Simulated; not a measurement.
The calculation used DFT PBE, scalar-relativistic, plane waves, PAW. Several structures of TaAl3N4 were relaxed, and the powder pattern of one of them was computed from 10° to 70° in 2θ (λ = 1.5406 Å; lines under 1 % are left out).

Cu Kα1 powder pattern (kinematic, no thermal factors).
| 2θ (°) | relative intensity |
| --- | --- |
| 17.79 | 100 |
| 31.06 | 28 |
| 33.20 | 14 |
| 36.02 | 46 |
| 37.91 | 34 |
| 46.10 | 20 |
| 48.28 | 18 |
| 49.79 | 53 |
| 55.26 | 6 |
| 59.85 | 18 |
| 64.75 | 13 |
| 66.01 | 7 |
| 67.75 | 6 |
| 69.69 | 4 |

Problem. Which structure gives it?
A.

```
Ta Al N
1.0
     5.75391    0.00000    0.00000
    -2.87695    4.98303    0.00000
     0.00000    0.00000    2.69621
Ta Al N
1 3 4
Direct
  0.66667 0.33333 0.50000
  0.16003 0.32007 0.50000
  0.16003 0.83997 0.50000
  0.67993 0.83997 0.50000
  0.00000 0.00000 0.00000
  0.00657 0.50329 0.00000
  0.49671 0.99343 0.00000
  0.49671 0.50329 0.00000
```

B.

```
Ta Al N
1.0
     4.21817    0.00000    0.00000
     0.00000    4.21817    0.00000
     0.00000    0.00000    4.21817
Ta Al N
1 3 4
Direct
  0.50000 0.50000 0.50000
  0.00000 0.50000 0.00000
  0.00000 0.00000 0.50000
  0.50000 0.00000 0.00000
  0.50000 0.00000 0.50000
  0.00000 0.00000 0.00000
  0.50000 0.50000 0.00000
  0.00000 0.50000 0.50000
```

C.

```
Ta Al N
1.0
    -2.10044    2.10044    4.21107
     2.10044   -2.10044    4.21107
     2.10044    2.10044   -4.21107
Ta Al N
1 3 4
Direct
  0.00000 0.00000 0.00000
  0.50000 0.50000 0.00000
  0.25000 0.75000 0.50000
  0.75000 0.25000 0.50000
  0.73372 0.73372 0.00000
  0.26628 0.26628 0.00000
  0.50000 0.00000 0.50000
  0.00000 0.50000 0.50000
```

D.

```
Ta Al N
1.0
     2.87809    0.00000    0.00000
    -1.43904    2.49250    0.00000
     0.00000    0.00000   10.27519
Ta Al N
1 3 4
Direct
  0.00000 0.00000 0.00000
  0.00000 0.00000 0.50000
  0.00000 0.00000 0.26207
  0.00000 0.00000 0.73793
  0.33333 0.66667 0.14830
  0.33333 0.66667 0.61872
  0.66667 0.33333 0.38128
  0.66667 0.33333 0.85170
```

Solution. A. Its strongest line, at 2θ = 17.79°, has d = λ/(2 sin θ) = 4.983 Å and is the (1 0 0) reflection of the conventional P-6m2 cell with a = 5.754 Å, c = 2.696 Å. The others have their strongest lines at 21.0° (B); 23.6° (C); 51.0° (D).

The cells needn't be stable.
